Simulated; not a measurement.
# Li2H2SO5 — ³³S NMR of the central transition

Cell: a refined structure from the COD, ions relaxed with PBE at fixed cell.

```
Li H S O
1.0
     5.45370    0.00000    0.00000
     0.00000    4.85700    0.00000
    -2.43969    0.00000    7.80079
Li H S O
4 4 2 10
Cartesian
  -0.7643 2.4467 7.7510
  3.7783 4.8752 0.0498
  2.0880 2.3991 3.0862
  0.9260 4.8276 4.7145
  4.5298 1.8368 2.4727
  -1.5158 4.2653 5.3281
  -1.0571 3.0258 3.5407
  4.0711 0.5973 4.2601
  1.0841 0.0320 1.6247
  1.9299 2.4605 6.1761
  -0.3272 0.4046 1.3511
  3.3412 2.8331 6.4497
  1.4796 0.5683 2.9642
  1.5344 2.9968 4.8366
  1.9793 0.6210 0.5790
  1.0348 3.0495 7.2218
  1.2544 3.4024 1.6327
  1.7596 0.9739 6.1681
  3.9895 2.1908 3.2129
  -0.9755 4.6193 4.5879
```

Atoms are numbered from 1 in the order listed; like atoms form one site, named after its first atom.

All values are calculated (DFT, r2SCAN, plane waves and PAW, scalar-relativistic, 500 eV cutoff, Γ-centred 4×4×3 k-points, Fermi–Dirac smearing 0.02 eV), not measured.

³³S has I = 3/2 and Q = -69.40 mb (Pyykkö 2018); at 35.2 T its Larmor frequency is ν₀ = 115.2 MHz. Only the quadrupole interaction is simulated: positions count from each site's isotropic chemical shift, and J coupling is left out, as are shift anisotropy and dipolar coupling, which fast spinning averages.

Question: What does the ³³S spectrum (fast magic-angle spinning) show for each site?

Answer: 

| site | first shell | C_Q (MHz) | η | P_Q (MHz) | δ_QIS (ppm) | breadth (kHz) |
| --- | --- | --- | --- | --- | --- | --- |
| S | 4 O at 1.49–1.50 Å | 1.10 | 0.18 | 1.11 | -2.32 | 0.602 |

δ_QIS = −(ν_Q²/30ν₀²)[I(I+1) − 3/4](1 + η²/3) × 10⁶ ppm with ν_Q = 3|C_Q|/[2I(2I−1)]; it falls as 1/B₀² in ppm, and the breadth as 1/B₀ in kHz.

The largest force is 0.7 eV/Å, so the atoms aren't at the calculated equilibrium and relaxing them would move these values. The database positions were far from equilibrium, so the relaxed structure may not be the compound's real one.

Run time: the run behind this (20 atoms in its input) took 33 s of wall time on one thread of Intel Xeon 6975P-C (Granite Rapids). The command was `dft run input.yaml --threads 1 --pin off --max-ram 3072MiB --backend cpu --events-out ev --progress --plain --runs-dir out`. The host was shared with other jobs. The program was a development build.
